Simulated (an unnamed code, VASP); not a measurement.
## NbH5: VASP beside the unnamed code

```xyz
6
Lattice="0.0000 2.9570 2.9570 2.9570 0.0000 2.9570 2.9570 2.9570 0.0000" Properties=species:S:1:pos:R:3 pbc="T T T"
Nb    0.0000    0.0000    0.0000
H     1.4785    1.4785    1.4785
H     3.6908    2.2232    2.2232
H     3.6908    3.6908    3.6908
H     2.2232    2.2232    3.6908
H     2.2232    3.6908    2.2232
```

Change from the starting cell: species swapped into the TmCu5 type (F-43m, No. 216).

Alike in both runs: task relaxation of cell and atoms; functional PBE; k mesh 6 × 6 × 6; occupations gaussian, width 0.1 eV; no spin polarisation.

```csv
,VASP,unnamed code
version,VASP 6.6.1,unnamed code
potentials or method,"VASP PAW PBE potentials, release 64 (Nb_sv, H)","scalar-relativistic, plane waves, PAW"
plane-wave cutoff (eV),600,420
valence electrons in the cell,18,18
```

```csv
,VASP,unnamed code,unnamed code less VASP
"gap on the k mesh at the Fermi level, each at its own relaxed structure (eV)",none,none,-
relaxed volume (Å³/atom),5.14,5.13,-0.003
relaxed cell length with the largest relative difference (Å),3.519,3.519,-0.0006
energy change over the relaxation (meV/atom),-538,-536,+2.0
```

A gap of «none» marks a metal or a gap that the smearing closes.

Caveats: the volume moved by over 15 % (VASP).

Run times:

|  | VASP | unnamed code |
| --- | --- | --- |
| wall time | not given | 6.7 s |
| run on | 1 core | 1 thread |
| processor | AMD EPYC 7571 | Intel Xeon Platinum 8488C (Sapphire Rapids) |
| launch command | `mpirun -np 1 vasp_std > vasp.out` | `dft run input.yaml --threads 1 --pin off --max-ram 2048MiB --backend cpu --events-out ev --progress --plain --runs-dir out` |

Each run was timed once on a shared host, so it is rough. The unnamed code's time covers its whole relaxation, of 7 steps. The unnamed code was a development build. These times show the scale of the cost.
